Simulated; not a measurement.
## Two states of EuPd₂

```yaml
crystal:
  lattice:
    - [0.00000, 3.57445, 0.00000]
    - [3.57445, 0.00000, 0.00000]
    - [3.57445, 3.57445, -8.94592]
  atoms:
    - { symbol: Eu, position: [0.00000, 0.00000, 0.00000] }
    - { symbol: Eu, position: [0.00000, 0.00000, 0.50000] }
    - { symbol: Pd, position: [0.32600, 0.32600, 0.17400] }
    - { symbol: Pd, position: [0.32600, 0.32600, 0.67400] }
    - { symbol: Pd, position: [0.67400, 0.67400, 0.32600] }
    - { symbol: Pd, position: [0.67400, 0.67400, 0.82600] }
```

Method: PBE; PAW, plane waves to 420 eV, 6×6×3 Γ-centred mesh, fermi-dirac occupations (width 0.1 eV), atoms fixed.

State A: Eu1 up, Eu2 up (collinear spin). State B: Eu1 up, Eu2 down (collinear spin).

Question: Compare the two self-consistent states.

Answer: State A is lower by 3.7 meV an atom at zero smearing; in free energy at this smearing B lies +3.2 meV an atom from A. So small a gap isn't resolved on this mesh where a state is a metal.

```tsv
state	free energy (meV/atom)	largest moment in a small sphere (μB)	net moment (μB/cell)	gap on mesh (eV)	pressure (GPa)	largest force (eV/Å)
A	0.0	6.54	13.66	metal	7.1	0.00
B	3.2	6.51	0.00	metal	7.1	0.01
```

Origin: a known structure type with other elements, at an estimated volume, so it need not be a known compound. Caveats: the k mesh is coarse if the cell is a metal; f shells without a U or exact exchange are poorly placed.

Timing: of two timed runs behind this (inputs of 6 atoms), the shorter took 3.7 min of wall time and the longer 4.2 min, on one thread of Arm Neoverse V1. Launch command: `dft run input.yaml --threads 1 --pin off --max-ram 2560MiB --backend cpu --events-out ev --progress --plain --runs-dir out`. The hosts were shared, so the times are rough. The program was a development build.
